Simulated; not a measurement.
An input:

```yaml
crystal:
  lattice:
    - [4.2469224303, 0.0, 0.0]
    - [-2.1234612151, 3.6779427125, 0.0]
    - [0.0, 0.0, 2.6033634498]
  atoms:
    - { symbol: Ru, position: [0.0, 0.0, 0.0] }
    - { symbol: Ru, position: [0.3333333333, 0.6666666667, 0.5] }
    - { symbol: Ru, position: [0.6666666667, 0.3333333333, 0.5] }
hamiltonian:
  xc: lda
  pseudopotentials:
    kind: paw
    paw:
      Ru: "pseudopotentials/Ru.paw"
basis:
  ecutwfc: 420
  fft_grid_basis: typed
kpoints:
  mp_grid: { grid: [9, 9, 12], shift: [0, 0, 0] }
magnetization:
  spin_polarized: false
scf:
  occupations: { method: fermi_dirac, width: 0.1 }
relax:
  max_steps: 60
  f_tol: 0.01
  cell: {}
```

Terminal output

```
Warning: the record states the generating functional pbe (its physics header spells it `PBE`), which answers neither for hamiltonian.xc's functional nor for the lda family's — results may be inconsistent (PPs are generated against a specific XC)
Engine: dft, aarch64-unknown-linux-gnu
Pseudopotentials: kind: paw
Pseudopotential: Ru, paw, valence charge 16, recommended cutoff 420 eV (normal) 
Functional definition: SPW92
  exchange = slater_x
  correlation = pw_c
Crystal: 3 atoms, lattice volume = 40.664 Å³
Basis set: ecut = 420 eV, 783 PW (Γ)
Bands: 29, of which v1, the nominal top of the filled ones, is band 24 counted from 1 (23 counted from 0)
Symmetry: 24 space group operations
Space group: P6/mmm (ITA 191), of the structure as read, at distance tolerance 3.4e-5 Å
k-points: 84 of 972
Non-local potential: Ru, projectors of the file, l = 0: 3, l = 1: 2, l = 2: 2, l = 3: 1
PAW form: soft (Blöchl's): semilocal exchange-correlation on the pseudo side does not see the compensation charge
PAW frozen core: Ru, regenerated for the run's functional, and the local potential with it (the file was generated under x = pbe(κ = 0.804, μ = 0.2195149727645171), c = pbe(β = 0.06672455060314922))
PAW one-centre angular grid: Ru, 590 points (default); XC on 64 Gauss nodes
Initial density: superposition of atomic densities (neutral atoms: chi_scale 0, normalization atom), corrected by the library's trained network
Initial wavefunctions: pseudopotential atomic-orbital guess
Functional: x = slater, c = lda
SCF iter   1: F=—  HF=-17274.066815 eV  |F-HF|=—  |Δ(HF+E_count)|=         —  Δρ=1.20e-2  dr2=3.13e-2  ethr=1.77e-3  ⟨swp⟩=5.0  Hψ=8912  notcnv=0
SCF iter   2: F=—  HF=-17274.062641 eV  |F-HF|=—  |Δ(HF+E_count)|=   4.17e-3  Δρ=6.24e-3  dr2=9.86e-3  ethr=6.51e-5  ⟨swp⟩=2.3  Hψ=4203  notcnv=0
SCF iter   3: F=—  HF=-17274.061027 eV  |F-HF|=—  |Δ(HF+E_count)|=   1.61e-3  Δρ=5.90e-4  dr2=1.25e-4  ethr=2.05e-5  ⟨swp⟩=2.3  Hψ=3562  notcnv=0
SCF iter   4: F=—  HF=-17274.061026 eV  |F-HF|=—  |Δ(HF+E_count)|=   1.43e-6  Δρ=1.77e-4  dr2=1.11e-5  ethr=2.60e-7  ⟨swp⟩=2.0  Hψ=4400  notcnv=0
SCF iter   5: F=—  HF=-17274.061017 eV  |F-HF|=—  |Δ(HF+E_count)|=   8.17e-6  Δρ=3.05e-5  dr2=1.26e-7  ethr=2.32e-8  ⟨swp⟩=2.7  Hψ=4509  notcnv=0
SCF iter   6: F=-17274.061017 eV  HF=-17274.061017 eV  |F-HF|=8.51e-10  |Δ(HF+E_count)|=   1.07e-7  Δρ=4.32e-6  dr2=2.19e-9  ethr=2.08e-10  ⟨swp⟩=4.0  Hψ=8862  notcnv=0
SCF 1 converged in 6 iterations: F = -17274.061017 eV  dr2 = 2.19e-9
relax step   1: F+E_penalty+E_count = -17274.06101749 eV  Δ(F+E_penalty+E_count) = +0.000e0 eV  max|allowed force component| = 2.467e-17 eV/Å  Δτ_max = 0.0000 Å  P = -4.101 GPa  Ω = 40.664 Å³  (6 SCF iters, dr2 threshold 1.00e-7 eV, accepted)
Crystal: 3 atoms, lattice volume = 39.746 Å³
...
SCF iter   4: F=-17274.089190 eV  HF=-17274.089190 eV  |F-HF|=3.64e-12  |Δ(HF+E_count)|=  2.18e-11  Δρ=1.19e-7  dr2=2.17e-12  ethr=1.00e-12  ⟨swp⟩=1.0  Hψ=2437  notcnv=0
iter 5 did not close the SCF: its close was put off for the readings that it lacked (scf_convergence_deferred on its scf_iter line)
SCF iter   5: F=-17274.089190 eV  HF=-17274.089190 eV  |F-HF|=3.64e-12  |Δ(HF+E_count)|=  7.28e-12  Δρ=3.29e-8  dr2=2.99e-13  ethr=1.00e-12  ⟨swp⟩=1.0  Hψ=2436  notcnv=0
iter 6 did not close the SCF: its close was put off for the readings that it lacked (scf_convergence_deferred on its scf_iter line)
SCF iter   6: F=-17274.089190 eV  HF=-17274.089190 eV  |F-HF|=3.64e-12  |Δ(HF+E_count)|=  3.64e-12  Δρ=7.87e-9  dr2=7.72e-15  ethr=1.00e-12  ⟨swp⟩=1.0  Hψ=2436  notcnv=0
iter 7 did not close the SCF: its close was put off for the readings that it lacked (scf_convergence_deferred on its scf_iter line)
SCF iter   7: F=-17274.089190 eV  HF=-17274.089190 eV  |F-HF|=3.64e-12  |Δ(HF+E_count)|=  3.64e-12  Δρ=2.53e-9  dr2=1.95e-15  ethr=1.00e-12  ⟨swp⟩=1.0  Hψ=2436  notcnv=0
SCF iter   8: F=-17274.089190 eV  HF=-17274.089190 eV  |F-HF|=7.28e-12  |Δ(HF+E_count)|=    0.00e0  Δρ=5.49e-10  dr2=7.21e-17  ethr=1.00e-12  ⟨swp⟩=2.1  Hψ=7171  notcnv=0
SCF 6 converged in 8 iterations: F = -17274.089190 eV  dr2 = 7.21e-17
relax step   6: F+E_penalty+E_count = -17274.08918982 eV  Δ(F+E_penalty+E_count) = +5.658e-5 eV  max|allowed force component| = 3.392e-17 eV/Å  Δτ_max = 0.0000 Å  P = +0.002 GPa  Ω = 40.218 Å³  stress off target by 8.99e-3 GPa  SCF on the basis re-selected at this cell (its energy is not comparable with the rows above)  (8 SCF iters)
basis re-selected at this cell: Δ(F+E_penalty+E_count) = +5.658e-5 eV, ΔP = +0.002 GPa vs the last step (what re-selecting the basis moved, of the pressure what is left beyond the Pulay correction that the steps carried, after the strain that the cell walked since its last selection, with what the two solves' SCF thresholds leave and, on support functions, any second-order correction that the steps lacked; it is no measure of the basis error at this ecutwfc). This SCF's stress stands 8.99e-3 GPa from its target on what of the cell is left free (relax.cell.stress_tol is 5.00e-2 GPa) and its largest allowed force component is 3.39e-17 eV/Å (relax.f_tol is 1.00e-2 eV/Å): within both
SCF converged after 8 iterations
Free energy (F): -17274.089190 eV
Harris-Foulkes:  -17274.089190 eV  (|F-HF|=7.28e-12)
Internal energy: -17273.982350 eV  (E = F + TS)
E sigma→0 (E₀):  -17274.035770 eV
Entropy (-TS):   -0.106839 eV (-35.613 meV/atom)
Fermi energy:    23.781104 eV
--- Per-component energies (eV) ---
  E_band       = -154.794486
  E_kinetic    = 1546.927557
  E_local      = -3776.366034  (includes V_loc(G=0)·N_el)
  E_nonlocal   = 1046.713104
  E_hartree    = 1210.490033
  E_xc         = -569.608945
  E_vxc        = -718.020407  (∫ρ·V_xc dr)
  E_paw        = -10024.590901  (= ΣΔE_a)
  E_vpaw       = -675.028122  (= ΣTr[D̂ρ^β])
  E_aug_tail   = -0.000650  (compensation charges beyond the density's cutoff)
  E_ewald      = -6709.261570
  E_core_change = 1.715055  (= ΣΔE_core)
  E_smearing   = -0.106839  (= −TS)
  E_closure    = 0.000000  (closes the sum)
  Σ components = -17274.089190   (vs F -17274.089190, Δ=0.00e0)
--- Forces (eV/Å), atoms counted from 1 ---
  atom   1  Ru     0.00000000     0.00000000     0.00000000
  atom   2  Ru    -0.00000000    -0.00000000     0.00000000
  atom   3  Ru     0.00000000     0.00000000     0.00000000
  max |Σ_I F_I| component: 9.25e-18 eV/Å
--- Stress (GPa, compression-positive) ---
       -0.001175      -0.000000       0.000000
       -0.000000      -0.001175       0.000000
        0.000000       0.000000       0.008988
  P = ⅓ Tr σ = 0.0022 GPa (0.022 kbar)
--- Relaxed structure (5 steps of the walk, 5 accepted, 1 SCFs on fresh bases) ---
  F+E_penalty+E_count = -17274.08918982 eV   max|allowed force component| = 3.392e-17 eV/Å   (the final SCF, on the basis selected at the relaxed cell)
  cell:  # Å, volume = 40.2182 Å³
    - [4.198689538915133, -2.8539599556932248e-11, 0.0]
    - [-2.09934476943285, 3.6361718033187462, 0.0]
    - [0.0, 0.0, 2.6342951681379456]
  atoms:
    - { symbol: Ru, position: [-1.2285474620195602e-35, -9.45467013089389e-36, 0.0] }
    - { symbol: Ru, position: [0.3333333333333332, 0.6666666666666665, 0.49999999999999994] }
    - { symbol: Ru, position: [0.6666666666666666, 0.3333333333333332, 0.49999999999999994] }
```

Timing: the run behind this (3 atoms in its input) took 16 s of wall time on 2 threads (processor not recorded). The program was a development build.
